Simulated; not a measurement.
**SiS$_{2}$**

```
CELL_PARAMETERS angstrom
0.00000 2.96540 2.96540
2.96540 0.00000 2.96540
2.96540 2.96540 0.00000
ATOMIC_POSITIONS crystal
Si 0.00000 0.00000 0.00000
S 0.25000 0.25000 0.25000
S 0.75000 0.75000 0.75000
```

Atoms are numbered in the order listed.

The structure comes from a relaxation in the same program, started in the fluorite type, and has space group Fm-3m. Whether it is a known phase or the ground state wasn't checked.

Methods: DFT, PBE, all-electron LAPW, scalar-relativistic; DFT, PBE, PAW with the program's default frozen-core files, scalar-relativistic.

For LAPW: a Γ-centred 14×14×14 k mesh, Fermi–Dirac smearing of 0.05 eV, basis error target 0.5 meV/atom, no spin polarisation. PAW takes a cutoff of 420 eV at this cell. The runs share mesh, smearing and spin set-up. Values come from LAPW unless marked.

```yaml
Löwdin_charges_with_0.26_e_of_the_cell_spilling_out_of_the_atomic_basis_so_their_sizes_and_signs_hang_on_that_basis: Si1 0.44, S2 -0.09 e
Pressure_at_this_cell: 0.6 kbar
Volume_per_atom: 17.38 Å³
```

(1) Predict this quantity. Density of states at the Fermi level (0.2 eV bin).

(2) Predict this quantity. Band gap.

(3) Give the computed value. Bader charges (from the PAW run).

Answers

(1) 2.26 states/eV per cell.

(2) none: bands cross the Fermi level, a metal.

(3) Si1 +1.28, S2 -0.64 e.

Of two timed runs behind this (inputs of 3 atoms), the shorter needed 30 s of wall time and the longer 44 s, on one thread (processor not recorded). The program was a development build.
